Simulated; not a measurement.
The elements of this relaxed trial crystal are hidden behind letters.

```
lattice vectors (Å)
  -1.6054    1.6054    7.3116
   1.6054   -1.6054    7.3116
   1.6054    1.6054   -7.3116
fractional positions
X 0.0000 0.0000 0.0000
Z 0.7883 0.7883 0.0000
Z 0.3974 0.3974 0.0000
Z 0.6026 0.6026 0.0000
Z 0.2117 0.2117 0.0000
```

All numbers below come from an electronic-structure code, DFT PBE, scalar-relativistic, plane waves, PAW. Plane waves to 420 eV, a 16×16×16 mesh through Γ for the 5-atom cell and 0.10 eV Gaussian smearing; collinear spin.

* Space group: I4/mmm (No. 139)
* Conventional cell: a = 3.211 Å, c = 14.623 Å
* Volume per atom: 15.08 Å³
* Density: 12.89 g/cm³
* Formation energy: +0.12 eV/atom
* Gap on the 16×16×16 mesh of the 5-atom cell: 0 eV (a metal)
* Net moment per atom: 0.37 μB

Energies are uncorrected and count from the elements' standard states at the same level.

Question: X is a d-block element of period 6 and Z is a d-block element of period 5. Which elements are they?

Answer: X = Ta, Z = Ru, so the formula is TaRu4. Density times volume gives a mean mass of 12.89 × 15.08/1.6605 = 117.1 u per atom, and this set has 117.0 u. Ta has 8 Ru at 2.72 Å, 2 Ru at 3.10 Å and 4 Ta at 3.21 Å; Ru on its first site is surrounded by 4 Ru at 2.53 Å, 5 Ru at 2.72–2.78 Å, 1 Ta at 3.10 Å and 4 Ru at 3.21 Å; Ru on its second site has 5 Ru at 2.72–2.78 Å, 4 Ta at 2.72 Å, 1 Ru at 3.00 Å and 4 Ru at 3.21 Å. Other sets within the hints have nearly the same mass, so mass alone doesn't settle it; this one was computed.

These runs have no spin–orbit coupling, which can matter for Ta. Another magnetic order may lie lower. Symmetry constrained the relaxation, so the result can be a saddle point.

Wall time of the runs with 5 atoms in the input, where recorded: PBE single point (2 runs), 3.1 to 15 s each; PBE cell relaxation (2 runs), 26 s to 5.5 min each. They ran on 4 threads of Intel Xeon at 2.7 GHz. Launch command: `dft run input.yaml --threads 4 --pin off --max-ram 8192MiB --backend cpu --events-out ev --progress --plain --runs-dir out`. The times give a sense of scale, and aren't a controlled comparison. The hosts were shared with other jobs. The program was a development build.
